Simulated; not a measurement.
The cell of MgSe is invented: 4-connected net, two elements alternating (Pnma, No. 62). Its size is a rough estimate.

```cif
data_structure
_symmetry_space_group_name_H-M 'Pnma'
_symmetry_Int_Tables_number 62
_cell_length_a 7.0579
_cell_length_b 4.3115
_cell_length_c 7.2472
_cell_angle_alpha 90.000
_cell_angle_beta 90.000
_cell_angle_gamma 90.000
_cell_volume 220.53
loop_
_atom_site_label
_atom_site_type_symbol
_atom_site_symmetry_multiplicity
_atom_site_Wyckoff_symbol
_atom_site_fract_x
_atom_site_fract_y
_atom_site_fract_z
_atom_site_occupancy
Mg1 Mg 4 c 0.82107 0.75000 0.40954 1
Se1 Se 4 c 0.82107 0.25000 0.59046 1
```

Method: DFT PBE, scalar-relativistic, plane waves, PAW. Cutoff 420 eV, Gaussian smearing, Γ-centred meshes. Cell and atoms relax first on a coarse mesh and then on a converged one. In between, the cell is made exact in the group found at 0.06 Å. The steps can't lower the symmetry of their start. No spin polarisation.

A guess keeps its type if space group and coordination stay and the shape of the cell changes little (axis ratios within about 15 %, angles within 6°); the volume may change.

Question: Will the relaxed cell still be of the starting type?

Answer: It keeps its type. The symmetry stays Pnma (No. 62). The volume per atom grows by 2.2 %, from 27.6 to 28.2 Å³. The shortest distance goes from 2.52 Å (Mg–Se) to 2.57 Å (Mg–Se). Counting neighbours within 15 % of an atom's shortest distance, the start has Mg 4, Se 4 and the end Mg 4, Se 4.

The last run used a 4×6×4 mesh (in the run's order of axes) for its 8-atom cell and Gaussian smearing of 0.02 eV. A later test with randomly moved atoms came back to the same energy, though modes that don't fit the test's cell weren't probed.

Wall times with 8 atoms in the input, where recorded: PBE single point, 19 s; PBE cell relaxation (2 runs), 2.7 to 3.3 min each. They ran on one thread of Arm Neoverse V1. Launch command: `dft run input.yaml --threads 1 --pin off --max-ram 2560MiB --backend cpu --events-out ev --progress --plain --runs-dir out`. Each time covers all that its run computed. The hosts were shared, so the times are rough. The program was a development build.
